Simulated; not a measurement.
Computed with DFT PBE, scalar-relativistic, plane waves, PAW. Settings: cutoff 420 eV, Γ-centred meshes spaced at most about 0.3 Å⁻¹, and about 0.25 Å⁻¹ or finer for metals (2π included), Gaussian smearing. No spin polarisation in the final relaxations.

Temperature and zero-point effects are left out.

Two relaxed structures of MgCd₂Te₃:

A. Space group P3m1 (No. 156), trigonal, a = 4.659 Å, c = 11.379 Å. Around Mg lie 4 Te at 2.82–2.83 Å; Cd on its first site has 4 Te at 2.86 Å; Cd on its second site is surrounded by 4 Te at 2.86–2.87 Å; Te on its first site is surrounded by 4 Cd at 2.86 Å; Te on its second site is surrounded by 3 Mg at 2.83 Å and 1 Cd at 2.87 Å; 1 more site not described.

B. Space group P-6m2 (No. 187), hexagonal, a = 4.303 Å, c = 21.173 Å. Mg has 6 Te at 3.00–3.02 Å, 1 Mg at 3.42 Å and 1 Cd at 3.48 Å; Cd on its first site has 6 Te at 3.07 Å and 2 Cd at 3.59–3.60 Å; Cd on its second site is surrounded by 6 Te at 3.07 Å, 1 Mg at 3.48 Å and 1 Cd at 3.59 Å; Te on a site of symmetry -6m2 is surrounded by 6 Mg at 3.02 Å; around Te on a site of symmetry 3m lie 6 Cd at 3.07 Å; 2 more sites not described.

Question: Which is lower in energy, and by how much?

Answer: A is lower, by 155 meV/atom. A has Mg and Cd ordered on zinc blende sites, space group P3m1 (No. 156), 35.6 Å³/atom and a gap of 0.99 eV on its mesh; B has Mg and Cd ordered on nickel arsenide sites, space group P-6m2 (No. 187), 28.3 Å³/atom and no gap. Counting Te atoms around Cd and Mg (those within 1.25 times the shortest such distance or 1.15 times the sum of covalent radii, 1.27 where that leaves under three), A has Mg 4, Cd 4 and B has Mg 6, Cd 6. The lower one is the more open, so pressure narrows the difference. Both come from invented guesses.

These runs have no spin–orbit coupling, which can matter for Te. Kohn–Sham gaps at this level usually fall short of measured ones. The missing spin–orbit coupling can work the other way here. With atoms moved at random, P3m1 came back. Other cells relaxed within their symmetry can be saddle points.

Timing: of two of the runs behind this (PBE cell relaxation; inputs of 6 to 12 atoms), the shorter took 1.8 min of wall time and the longer 18 min, on one thread of Arm Neoverse V1. Launch command: `dft run input.yaml --threads 1 --pin off --max-ram 2560MiB --backend cpu --events-out ev --progress --plain --runs-dir out`. The hosts were shared with other jobs. The program was a development build.
